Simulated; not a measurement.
Start of a relaxation of Ba₂In₂SbH₃:

```
Ba In Sb H
1.0
     2.96809    1.71363    6.87634
    -2.96809    1.71363    6.87634
     0.00000   -3.42726    6.87634
Ba In Sb H
2 2 1 3
Direct
  0.91447 0.91447 0.91447
  0.08553 0.08553 0.08553
  0.72370 0.72370 0.72370
  0.27630 0.27630 0.27630
  0.50000 0.50000 0.50000
  0.50000 0.50000 0.00000
  0.00000 0.50000 0.50000
  0.50000 0.00000 0.50000
```

Theory: DFT PBE, scalar-relativistic, plane waves, PAW. Cutoff 420 eV, Gaussian smearing, Γ-centred meshes. Cell and atoms relax first on a coarse mesh, the cell is then made exact in the group found at 0.06 to 0.08 Å, and last on a converged mesh; the steps can't lower the symmetry of their start. No spin polarisation.

A guess keeps its type if space group and coordination stay and the shape of the cell changes little (axis ratios within about 15 %, angles within 6°); the volume may change.

Q: Will the relaxed cell still be of the starting type?

A: It doesn't keep its type. The symmetry stays R-3m (No. 166). The volume per atom grows by 22.5 %, from 26.2 to 32.1 Å³. The shortest distance goes from 2.08 Å (In–H) to 1.93 Å (In–H). The ratio c/a of the conventional cell changes by a factor of 1.86. Counting neighbours within 15 % of an atom's shortest distance, the start has Ba 14, H 2, In 3, Sb 18 and the end Ba 6, H 2, In 3, Sb 6. In detail, at the end around Ba lie 3 Sb at 3.47 Å and 3 In at 3.93 Å; around In lie 3 H at 1.93 Å, 3 In at 3.87 Å and 3 Ba at 3.93 Å; Sb has 6 Ba at 3.47 Å; around H lie 2 In at 1.93 Å.

```cif
data_structure
_symmetry_space_group_name_H-M 'R-3m:H'
_symmetry_Int_Tables_number 166
_cell_length_a 5.1620
_cell_length_b 5.1620
_cell_length_c 33.4145
_cell_angle_alpha 90.000
_cell_angle_beta 90.000
_cell_angle_gamma 120.000
_cell_volume 771.07
loop_
_atom_site_label
_atom_site_type_symbol
_atom_site_symmetry_multiplicity
_atom_site_Wyckoff_symbol
_atom_site_fract_x
_atom_site_fract_y
_atom_site_fract_z
_atom_site_occupancy
Ba1 Ba 6 c 0.00000 0.00000 0.88632 1
In1 In 6 c 0.00000 0.00000 0.70351 1
Sb1 Sb 3 b 0.66667 0.33333 0.83333 1
H1 H 9 e 0.50000 0.00000 0.00000 1
```

Formation energies are uncorrected and refer to the elements' standard structures at the same level (H₂ as a molecule).

Q: At what energy does it end?

A: −0.252 eV/atom.

The last run used a 6×6×6 mesh for its 8-atom cell and Gaussian smearing of 0.02 eV. These runs have no spin–orbit coupling, which can matter for Sb. With hydrogen, zero-point motion can shift formation energies by some tens of meV/atom. Symmetry constrained the relaxation, so the result can be a saddle point. Another cell of the same search, in R-3m, lies 133 meV/atom lower, so this cell isn't the stable form at this level.

Run times: 4 of the runs behind this (PBE cell relaxation; inputs of 8 atoms) took 42 s to 9.2 min of wall time each, on one thread of Arm Neoverse V1. Launch command: `dft run input.yaml --threads 1 --pin off --max-ram 2560MiB --backend cpu --events-out ev --progress --plain --runs-dir out`. The hosts were shared, and the program was a development build.
